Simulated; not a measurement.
# PbO: a single-point run

Aim: a sound single-point run of PbO. The structure is shown as the input types it. The cell is built on a prototype (CsCl type) and needn't be the phase found in nature.

Computed with an electronic-structure code (density functional or hybrid calculation with the settings of its input, plane waves (as first typed), unless a step's input says otherwise).

1 further run of the same task is left out (it didn't finish).

## (1) The system as given

The structure is cubic, space group Pm-3m (No. 221). Conventional cell: a = 3.179 Å, b = 3.179 Å, c = 3.179 Å, α = 90.00°, β = 90.00°, γ = 90.00°. Pb (site symmetry m-3m) is surrounded by 8 O at 2.75 Å. O (site symmetry m-3m) has 8 Pb at 2.75 Å as nearest neighbours.

Coordinates:

```
Pb O
1.0
     3.17937    0.00000    0.00000
     0.00000    3.17937    0.00000
     0.00000    0.00000    3.17937
Pb O
1 1
Direct
  0.00000 0.00000 0.00000
  0.50000 0.50000 0.50000
```

## (2) The calculation

The input, input.yaml:

```yaml
crystal:
  lattice:
    - [3.1793716482, 0.0, 0.0]
    - [0.0, 3.1793716482, 0.0]
    - [0.0, 0.0, 3.1793716482]
  atoms:
    - { symbol: Pb, position: [0.0, 0.0, 0.0] }
    - { symbol: O, position: [0.5, 0.5, 0.5] }
kpoints:
  mp_grid: { grid: [6, 6, 6] }
hamiltonian:
  xc: pbe
scf:
  occupations: { method: gaussian, width: 1.5 }
  n_extra_bands: 4
output:
  forces: true
  stress: true
  eigenvalues: true
```

Command:

```console
dft run input.yaml --threads 4 --pin off --max-ram 3686MiB --backend cpu --events-out ev --progress --plain --runs-dir out
```

**Question.** How will this run end, and is anything wrong with its input?

The program finished normally. Convergence says nothing about whether the input makes sense.

Look at the input: scf.occupations.method is gaussian; scf.occupations.width is 1.5. The width is far wider than usual, so occupations near the Fermi level are blurred and the entropy term grows.

To check: delete scf.occupations.width (the default then holds) and set scf.occupations.method to fixed.

Run times: of two timed runs behind this (inputs of 2 atoms), the shorter took 0.92 s of wall time and the longer 1.1 s, on 4 threads (processor not recorded). For example: PBE single point, 0.92 s. The program was a development build.
